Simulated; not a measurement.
The calculation used DFT PBE, scalar-relativistic, plane waves, PAW. Settings: cutoff 420 eV, Γ-centred meshes spaced at most about 0.3 Å⁻¹, and about 0.25 Å⁻¹ or finer for metals (2π included), Gaussian smearing. No spin polarisation.

All energies are static (0 K, no zero-point motion).

**Question.** Which of these relaxed structures of PtSeS₃ is the lowest in energy?
A. Space group P4mm (No. 99), tetragonal, a = 4.652 Å, c = 5.054 Å. Pt is surrounded by 5 S at 2.37–2.40 Å and 1 S at 2.69 Å; Se has 4 S at 2.51 Å; around S on a site of symmetry 2mm lie 2 Pt at 2.40 Å and 2 Se at 2.51 Å; S on a site of symmetry 4mm has 1 Pt at 2.37 Å and 1 Pt at 2.69 Å.
B. Space group Cmmm (No. 65), orthorhombic, a = 4.388 Å, b = 9.586 Å, c = 5.720 Å. Pt has 2 S at 2.19 Å; Se has 4 S at 2.64 Å and 2 S at 2.86 Å; around S on a site of symmetry mmm lie 2 Pt at 2.19 Å and 2 Se at 2.86 Å; around S on a site of symmetry 2/m lie 2 S at 2.19 Å and 2 Se at 2.64 Å.
C. Space group Pm-3m (No. 221), cubic, a = 4.690 Å. Around Pt lie 6 S at 2.35 Å; around Se lie 12 S at 3.32 Å (long against covalent radii, as for large ions); S is surrounded by 2 Pt at 2.35 Å, 4 Se at 3.32 Å and 8 S at 3.32 Å.
D. Space group P4mm (No. 99), tetragonal, a = 3.889 Å, c = 7.888 Å. Pt is surrounded by 5 S at 2.32–2.39 Å; around Se lie 4 S at 2.76 Å; S on a site of symmetry 2mm is surrounded by 2 Pt at 2.32 Å and 4 S at 2.75 Å; S on a site of symmetry 4mm has 1 Pt at 2.39 Å and 4 Se at 2.76 Å.

**Answer.** A. The next of these, D, lies 141 meV/atom higher. Forms: A P4mm; D P4mm; B Cmmm; C cubic perovskite type, Pm-3m. Counting S atoms around Pt and Se (those within 1.25 times the shortest such distance or 1.15 times the sum of covalent radii; a plus sign parts nearer from farther groups; the shortest distance is added where it exceeds 1.18 times the sum of covalent radii): A has Pt 5+1, Se 4; D has Pt 5, Se 4 from 2.8 Å; B has Pt 2, Se 6; C has Pt 6, Se 12 from 3.3 Å. B holds S–S chains (shortest 2.19 Å) (bonds between like non-metal atoms; other contacts aren't counted). All come from invented guesses. Even the lowest of the cells shown lies +0.27 eV/atom against the elements.

No dispersion correction is applied, so the spacing and binding between layers, chains or molecules are poorly described (P4mm at 23.9 Å³/atom), and this can change margins and order among such cells. Spin–orbit coupling, which can matter for Pt, is left out. Cells relaxed within their symmetry can be saddle points. Some structure types and database cells were kept out of the candidates from the start, so a known form may be missing.
